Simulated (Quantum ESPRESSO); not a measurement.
A calculation with Quantum ESPRESSO 7.5 of TiAs (ASE script, structure from a POSCAR):

The input run.py:

```python
import numpy as np
from ase.calculators.espresso import Espresso, EspressoProfile
from ase.io import read

atoms = read('POSCAR')

input_data = {
    'control': {'calculation': 'scf', 'prefix': 'pwscf', 'outdir': './tmp', 'tprnfor': True, 'tstress': True, 'disk_io': 'nowf'},
    'system': {'ecutwfc': 55.0, 'ecutrho': 440.0, 'nbnd': 15, 'occupations': 'smearing', 'smearing': 'fd', 'degauss': 0.00367493},
    'electrons': {'conv_thr': 4e-10, 'electron_maxstep': 120, 'mixing_beta': 0.5},
}
pseudopotentials = {'Ti': 'ti_pbe_v1.4.uspp.F.UPF', 'As': 'As.pbe-n-rrkjus_psl.0.2.UPF'}
profile = EspressoProfile(command='pw.x', pseudo_dir='pseudo')
dft = Espresso(profile=profile, input_data=input_data, pseudopotentials=pseudopotentials, kpts=(8, 8, 9), koffset=(0, 0, 0))
atoms.calc = dft

print(f'energy {atoms.get_potential_energy():.8f} eV')
print('forces (eV/A)')
print(np.round(atoms.get_forces(), 6))
print('stress (eV/A^3, Voigt)')
print(np.round(atoms.get_stress(), 8))
print(f'Fermi level {dft.get_fermi_level():.4f} eV')
```

The input POSCAR:

```
TiAs
1.0
    3.5863300000      0.0000000000      0.0000000000
    0.0000000000      3.5863300000      0.0000000000
    0.0000000000      0.0000000000      2.8093200000
Ti As
1 1
Direct
    0.0000000000      0.0000000000      0.0000000000
    0.5000000000      0.5000000000      0.0000000000
```

Potentials or basis: SSSP 1.3 efficiency PBE.

Launch:

```bash
$ OMP_NUM_THREADS=1 python run.py
```

The cell was built by a generator and needn't be a form met in nature.

**Question.** Write the same calculation in another form: native input, structure typed inline.

**Answer.** As run:

The input pw.in:

```
&CONTROL
  calculation = 'scf'
  prefix = 'pwscf'
  outdir = './tmp'
  pseudo_dir = './pseudo'
  tprnfor = .true.
  tstress = .true.
  disk_io = 'nowf'
/
&SYSTEM
  ibrav = 0
  nat = 2
  ntyp = 2
  ecutwfc = 55
  ecutrho = 440
  nbnd = 15
  occupations = 'smearing'
  smearing = 'fd'
  degauss = 0.00367493
/
&ELECTRONS
  conv_thr = 4d-10
  electron_maxstep = 120
  mixing_beta = 0.5
/
ATOMIC_SPECIES
Ti    47.8670 ti_pbe_v1.4.uspp.F.UPF
As    74.9216 As.pbe-n-rrkjus_psl.0.2.UPF
CELL_PARAMETERS angstrom
   3.5863300000    0.0000000000    0.0000000000
   0.0000000000    3.5863300000    0.0000000000
   0.0000000000    0.0000000000    2.8093200000
ATOMIC_POSITIONS crystal
Ti     0.0000000000    0.0000000000    0.0000000000
As     0.5000000000    0.5000000000    0.0000000000
K_POINTS automatic
8 8 9 0 0 0
```

Potentials or basis: SSSP 1.3 efficiency PBE.

Run with:

```bash
$ OMP_NUM_THREADS=1 pw.x -in pw.in > pw.out
```

Both were run:

|  | ASE script, structure from a POSCAR | native input, structure typed inline |
| --- | --- | --- |
| Pressure | 5.1 GPa | 5.1 GPa |
| Band gap on the k mesh | none (metal or under the smearing width) | none (metal or under the smearing width) |

Keys that steer only the numerical path or the files written may differ.

Cost: two timed runs behind this (PBE single point; inputs of 2 atoms) took 18 s of wall time each, on one thread of Arm Neoverse V2. The hosts were shared, so the times are rough.
